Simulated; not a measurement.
All numbers below come from DFT PBE, scalar-relativistic, plane waves, PAW. Settings: cutoff 420 eV, Γ-centred meshes spaced at most about 0.3 Å⁻¹, and about 0.25 Å⁻¹ or finer for metals (2π included), Gaussian smearing. No spin polarisation in the final relaxations.

These are static total energies at zero pressure.

Two relaxed structures of TePt₃:

A.

```
CELL_PARAMETERS angstrom
-2.68044 2.68044 2.68044
2.68044 -2.68044 2.68044
2.68044 2.68044 -2.68044
ATOMIC_POSITIONS crystal
Te 0.00000 0.00000 0.00000
Pt 0.00000 0.50000 0.50000
Pt 0.50000 0.00000 0.50000
Pt 0.50000 0.50000 0.00000
```

B.

```
CELL_PARAMETERS angstrom
4.12952 0.00000 0.00000
0.00000 4.12952 0.00000
0.00000 0.00000 4.12952
ATOMIC_POSITIONS crystal
Te 0.00000 0.00000 0.00000
Pt 0.50000 0.00000 0.50000
Pt 0.00000 0.50000 0.50000
Pt 0.50000 0.50000 0.00000
```

Question: Which is lower in energy, and by how much?

Answer: A is lower, by 197 meV/atom. A has space group Im-3m (No. 229), 19.3 Å³/atom and no gap on its mesh; B has the Cu3Au (L1_2) type, space group Pm-3m (No. 221), 17.6 Å³/atom and no gap. Counting Pt atoms around Te (those within 1.25 times the shortest such distance or 1.15 times the sum of covalent radii), A has Te 6 and B has Te 12. The lower one is the more open, so pressure narrows the difference. In A, Te has 6 Pt at 2.68 Å; Pt has 2 Te at 2.68 Å and 4 Pt at 2.68 Å. In B, Te is surrounded by 12 Pt at 2.92 Å; Pt has 4 Te at 2.92 Å and 8 Pt at 2.92 Å. Both come from invented guesses.

Spin–orbit coupling, which can matter for Pt and Te, is left out. A magnetic state wasn't ruled out in cells without spin, among them Pm-3m. Cells relaxed within their symmetry can be saddle points.

Of two of the runs behind this (PBE cell relaxation; inputs of 4 atoms), the shorter took 21 s of wall time and the longer 27 s, on one thread of AMD EPYC 9R45 (Zen 5). Launch command: `dft run input.yaml --threads 1 --pin off --max-ram 2560MiB --backend cpu --events-out ev --progress --plain --runs-dir out`. The hosts were shared with other jobs. The program was a development build.
